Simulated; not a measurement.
Trial structure of Al2BSb3, not yet relaxed:

```
Al B Sb
1.0
     3.93491    0.00000    0.00000
    -1.96745    3.40773    0.00000
     0.00000    0.00000    9.63852
Al B Sb
2 1 3
Direct
  0.00000 0.00000 0.75000
  0.66667 0.33333 0.08333
  0.33333 0.66667 0.41667
  0.00000 0.00000 0.00000
  0.33333 0.66667 0.66667
  0.66667 0.33333 0.33333
```

Computed with DFT PBE, scalar-relativistic, plane waves, PAW. Plane waves to 420 eV, a k mesh through Γ of 6×6×2 on the computed 6-atom cell and Gaussian smearing (0.10 eV); no spin polarisation.

Formation energies are uncorrected and refer to the elements' standard structures at the same level.

Question: Estimate its pressure, forces and energy as it stands.

Answer: The pressure is 19.5 GPa (the mean over three directions, positive in compression), the largest force is 3.40 eV/Å, and the energy is +0.53 eV/atom against the elements. The shortest distance is 2.41 Å.

Question: How much does it gain on relaxing, and where does it end?

Answer: Relaxing gains about 0.36 eV/atom (the start's value is from the coarse mesh, so the gain is rough) in 12 ionic steps and ends at +0.18 eV/atom on the finer mesh. The symmetry stays P3m1 (No. 156). The volume per atom grows by 21.8 %, from 21.5 to 26.2 Å³. The shortest distance goes from 2.41 Å (Al–Sb and B–Sb) to 2.30 Å (B–Sb). Conventional cell: a = 4.177 Å, c = 10.417 Å. Al on its first site is surrounded by 4 Sb at 2.62–2.67 Å; B has 1 Sb at 2.30 Å and 3 Sb at 2.51 Å; around Sb on its first site lie 4 Al at 2.62–2.67 Å; 3 more sites not described.

The last run used a 12×12×4 mesh (in the run's order of axes) for its 6-atom cell and Gaussian smearing of 0.10 eV. Spin–orbit coupling, which can matter for Sb, is left out. The relaxation can't lower the symmetry of the start. Symmetry constrained the relaxation, so the result can be a saddle point. Another cell of Al2BSb3 relaxed alike, in Cmc2_1, lies 91 meV/atom lower, so this cell isn't the stable form at this level.

Wall times, where recorded: PBE single point (6 atoms), 4.9 s; PBE cell relaxation (3 runs, 6 to 12 atoms), 35 s to 4.9 min each. They ran on one thread of Intel Xeon Platinum 8259CL (Skylake/Cascade Lake). Launch command: `dft run input.yaml --threads 1 --pin off --max-ram 2560MiB --backend cpu --events-out ev --progress --plain --runs-dir out`. Each time covers all that its run computed. The hosts were shared, so the times are rough. The program was a development build.
